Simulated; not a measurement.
Computed with DFT PBE, scalar-relativistic, plane waves, PAW. Several structures of InBiSe₄ were relaxed, and the powder pattern of one of them was computed from 10° to 70° in 2θ (λ = 1.5406 Å; lines under 1 % are left out).

Cu Kα1 powder pattern (kinematic, no thermal factors).
2θ (°) (relative intensity): 15.89 (49), 16.16 (9), 22.74 (8), 28.02 (83), 32.66 (89), 36.13 (3), 36.52 (26), 36.64 (3), 39.81 (100), 40.17 (4), 46.86 (32), 49.00 (7), 49.49 (2), 49.79 (11), 51.93 (1), 52.69 (1), 54.76 (5), 55.49 (25), 60.13 (14), 62.71 (1), 63.13 (51), 63.38 (1), 67.13 (5), 68.43 (10)

**Question.** Which structure gives it?
A.

Space group P-3m1 (No. 164). a = 4.139 Å, b = 4.139 Å, c = 10.621 Å, α = 90.00°, β = 90.00°, γ = 120.00°
```tsv
atom	site	symmetry	x	y	z
In	1a	-3m.	0.0000	0.0000	0.0000
Bi	1b	-3m.	0.0000	0.0000	0.5000
Se	2d	3m.	0.3333	0.6667	0.1395
Se	2d	3m.	0.3333	0.6667	0.6615
```

B.

Space group P4/mmm (No. 123). a = 5.480 Å, b = 5.480 Å, c = 5.573 Å, α = 90.00°, β = 90.00°, γ = 90.00°
| atom | site | symmetry | x | y | z |
| --- | --- | --- | --- | --- | --- |
| In | 1a | 4/mmm | 0.0000 | 0.0000 | 0.0000 |
| Bi | 1c | 4/mmm | 0.5000 | 0.5000 | 0.0000 |
| Se | 4i | 2mm. | 0.0000 | 0.5000 | 0.7307 |

C.

Space group P2/m (No. 10). a = 5.822 Å, b = 4.282 Å, c = 7.547 Å, α = 90.00°, β = 107.13°, γ = 90.00°
```json
{"atom": "In", "site": "1a", "symmetry": "2/m", "x": "0.0000", "y": "0.0000", "z": "0.0000"}
{"atom": "Bi", "site": "1f", "symmetry": "2/m", "x": "0.0000", "y": "0.5000", "z": "0.5000"}
{"atom": "Se", "site": "2m", "symmetry": "m", "x": "0.7521", "y": "0.0000", "z": "0.6451"}
{"atom": "Se", "site": "2n", "symmetry": "m", "x": "0.2887", "y": "0.5000", "z": "0.9134"}
```

D.

Space group I-4 (No. 82). a = 5.954 Å, b = 5.954 Å, c = 11.137 Å, α = 90.00°, β = 90.00°, γ = 90.00°
```csv
atom,site,symmetry,x,y,z
In,2d,-4..,0.5000,0.0000,0.2500
Bi,2a,-4..,0.0000,0.0000,0.0000
Se,8g,1,0.2217,0.7168,0.1439
```

**Answer.** B. Its strongest line, at 2θ = 39.81°, has d = λ/(2 sin θ) = 2.262 Å and is the (1 1 2) reflection of the conventional P4/mmm cell with a = 5.480 Å, c = 5.573 Å. The others have their strongest lines at 30.1° (A); 26.9° (C); 26.5° (D).

The cells needn't be stable.
